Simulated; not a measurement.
Theory: DFT PBE, scalar-relativistic, plane waves, PAW. All cells share a 420 eV cutoff and Γ-centred k meshes spaced at most about 0.3 Å⁻¹ (about 0.25 or finer for metals, 2π included). No spin polarisation.

Each guess is relaxed in cell and atoms at zero pressure, on a coarse mesh first where it starts far from rest and then on a converged one. The steps can't lower the symmetry of the start, but it can rise. Energies are static (0 K, no zero-point motion).

Two unrelaxed guesses for Ga₃B₂Sb₅:

Guess 1.

```
CELL_PARAMETERS angstrom
-1.98602 1.98602 14.04327
1.98602 -1.98602 14.04327
1.98602 1.98602 -14.04327
ATOMIC_POSITIONS crystal
Ga 0.80000 0.80000 0.00000
Ga 0.00000 0.00000 0.00000
Ga 0.20000 0.20000 0.00000
B 0.40000 0.40000 0.00000
B 0.60000 0.60000 0.00000
Sb 0.35000 0.85000 0.50000
Sb 0.95000 0.45000 0.50000
Sb 0.55000 0.05000 0.50000
Sb 0.15000 0.65000 0.50000
Sb 0.75000 0.25000 0.50000
```

Guess 2.

```
CELL_PARAMETERS angstrom
-1.98602 9.93009 2.80865
1.98602 -9.93009 2.80865
1.98602 9.93009 -2.80865
ATOMIC_POSITIONS crystal
Ga 0.20000 0.00000 0.20000
Ga 0.80000 0.00000 0.80000
Ga 0.00000 0.00000 0.00000
B 0.40000 0.00000 0.40000
B 0.60000 0.00000 0.60000
Sb 0.95000 0.25000 0.70000
Sb 0.55000 0.25000 0.30000
Sb 0.15000 0.25000 0.90000
Sb 0.75000 0.25000 0.50000
Sb 0.35000 0.25000 0.10000
```

Problem. Which guess leads to the lower structure, and by how much?

Solution. Guess 2 ends lower, by 42 meV/atom. Guess 1: I-4m2 at 22.2 Å³/atom → I-4m2 at 24.9 Å³/atom; Guess 2: Imm2 at 22.2 Å³/atom → Imm2 at 24.8 Å³/atom. Counting Sb atoms around B and Ga (those within 1.25 times the shortest such distance or 1.15 times the sum of covalent radii, 1.27 where that leaves under three), the end of guess 1 and the end of guess 2 both have Ga 4, B 4. End of guess 1. Conventional cell: a = 4.091 Å, c = 29.762 Å. Ga on a site of symmetry 2mm is surrounded by 4 Sb at 2.62–2.63 Å; B has 4 Sb at 2.40 Å; Sb on a site of symmetry 2mm is surrounded by 2 B at 2.40 Å and 2 Ga at 2.63 Å; 3 more sites not described. End of guess 2. Conventional cell: a = 4.089 Å, b = 20.495 Å, c = 5.909 Å. Around Ga on a site of symmetry m lie 4 Sb at 2.63–2.67 Å; B has 4 Sb at 2.31–2.40 Å; Sb on a site of symmetry m has 1 B at 2.31 Å and 3 Ga at 2.63–2.67 Å; 3 more sites not described.

Ends held by symmetry can be saddle points. Even the lowest of the cells shown lies +0.15 eV/atom against the elements. Spin–orbit coupling, which can matter for Sb, is left out. Some candidate types were left out of the draw beforehand, so a known form may be missing.
